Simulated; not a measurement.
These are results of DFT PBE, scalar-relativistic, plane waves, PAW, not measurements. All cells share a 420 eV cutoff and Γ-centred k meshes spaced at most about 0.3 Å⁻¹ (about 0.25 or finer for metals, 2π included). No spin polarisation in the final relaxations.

All energies are static (0 K, no zero-point motion).

Two forms of YTaP2 were relaxed alike.

A. Space group P-6m2 (No. 187), hexagonal, a = 4.487 Å, c = 5.211 Å. Around Y lie 5 P at 2.59–2.61 Å and 6 Ta at 3.67 Å; Ta has 5 P at 2.59–2.61 Å and 6 Y at 3.67 Å; around P on its first site lie 3 Y at 2.59 Å and 2 Ta at 2.61 Å; P on its second site is surrounded by 3 Ta at 2.59 Å and 2 Y at 2.61 Å.

B. Space group Pmma (No. 51), orthorhombic, a = 7.592 Å, b = 5.277 Å, c = 3.797 Å. Y is surrounded by 6 P at 2.64–2.70 Å, 4 Ta at 3.65 Å, 4 Y at 3.80 Å and 4 Ta at 3.89 Å; Ta has 4 P at 2.52–2.65 Å, 2 P at 2.86 Å, 4 Y at 3.65 Å, 4 Ta at 3.80–3.83 Å and 4 Y at 3.89 Å; P on a site of symmetry mm2 is surrounded by 2 Ta at 2.65 Å and 4 Y at 2.67–2.70 Å; around P on a site of symmetry 2/m lie 2 Ta at 2.52 Å, 2 Y at 2.64 Å and 2 Ta at 2.86 Å.

Question: Which would you expect to be lower, and how large is the difference?

Answer: B is lower, by 164 meV/atom. A has space group P-6m2 (No. 187), 22.7 Å³/atom and no gap on its mesh; B has Y and Ta ordered on rock salt sites, space group Pmma (No. 51), 19.0 Å³/atom and no gap. Counting P atoms around Ta and Y (those within 1.25 times the shortest such distance or 1.15 times the sum of covalent radii), A has Y 5, Ta 5 and B has Y 6, Ta 6. The denser one is the lower, and pressure would at first widen the difference. Both come from invented guesses.

Spin–orbit coupling, which can matter for Ta, is left out. Cells relaxed within their symmetry can be saddle points. The Pmma cell of YTaP2 came from shaking the P-6m2 one.

Of two of the runs behind this (PBE cell relaxation; inputs of 4 to 8 atoms), the shorter took 88 s of wall time and the longer 6.1 min, on one thread of Arm Neoverse V2. Launch command: `dft run input.yaml --threads 1 --pin off --max-ram 2560MiB --backend cpu --events-out ev --progress --plain --runs-dir out`. The hosts were shared, and the program was a development build.
